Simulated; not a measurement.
BeBr2 (CdCl2 type), relaxed with r2SCAN+rVV10 in a plane-wave code. It is trigonal, R-3m (No. 166); a = 3.486 Å, c = 18.339 Å in the conventional setting, 21.44 Å³ an atom. Around Be lie 6 Br at 2.43 Å; around Br lie 3 Be at 2.43 Å.

The axes x, y and z are those of this cell:
```
CELL_PARAMETERS angstrom
1.74279 1.00620 6.11286
-1.74279 1.00620 6.11286
0.00000 -2.01240 6.11286
ATOMIC_POSITIONS crystal
Be 0.00000 0.00000 0.00000
Br 0.25883 0.25883 0.25883
Br 0.74117 0.74117 0.74117
```

Unstrained: With r2SCAN the valence top lies at k = (0.224, 0.352, 0.352) and the conduction bottom at F, 4.502 eV higher; the smallest vertical gap, at F, is 4.931 eV. HSE06 gives an indirect gap of 5.022 eV, from k = (0.224, 0.352, 0.352) to F; the least direct gap is 5.472 eV at F. Meshes: r2SCAN 8×8×8, HSE06 6×6×6. Strains are changes of length per length. After each strain the atoms were relaxed again with r2SCAN+rVV10 within the symmetry that the strain leaves, so tilts or polar shifts that break it weren't tested; points keep the names that they have in the unstrained zone. No spin polarisation. The prototype was imposed, so other structures may be more stable.

**Question.** Apply epitaxial -4.46 % in the xy plane, free normal strain +1.39 %. How far does the gap move, against the unstrained cell?

**Answer.** r2SCAN: the gap goes from 4.502 to 4.259 eV (-0.243 eV); the edges go from (0.224, 0.352, 0.352) → F to (0.237, 0.339, 0.339) → F. HSE06: the gap goes from 5.022 to 4.783 eV (-0.239 eV); the edges go from (0.224, 0.352, 0.352) → F to (0.237, 0.339, 0.339) → F.

**Question.** Estimate what uniaxial +3.03 % along x, other directions held does to the gap.

**Answer.** r2SCAN: the gap goes from 4.502 to 4.467 eV (-0.035 eV); the edges go from (0.224, 0.352, 0.352) → F to Γ–S₀ (0.33) → F. HSE06: the gap goes from 5.022 to 5.024 eV (+0.002 eV); the edges go from (0.224, 0.352, 0.352) → F to Γ–S₀ (0.33) → F.

The runs are scalar-relativistic, without spin-orbit coupling.

Where an edge lies off the special points, it is a point of the mesh or the k point where a search put PBE's edge or least direct gap, reused for the other functionals, whose own edges may lie a little apart.

Coordinates of k points refer to the reciprocal vectors of the primitive cell of the runs.

Run times: 10 timed runs behind this (inputs of 3 atoms) took 1.8 to 88 s of wall time each (median 18 s), on 2 to 4 threads of Arm Neoverse V2. Of these: PBE band structure, 1.8 s on 2 threads; r2SCAN single point (3 runs), 2 to 4.3 s each on 2 to 4 threads; r2SCAN+rVV10 relaxation, 27 s on 2 threads; HSE06 single point (3 runs), 42 to 88 s each on 2 to 4 threads. Launch command of the longest: `dft run input.yaml --threads 2 --pin off --max-ram 2211MiB --backend cpu --events-out ev --progress --plain --runs-dir out`. This isn't a like-for-like benchmark. The hosts were shared, and the program was a development build.
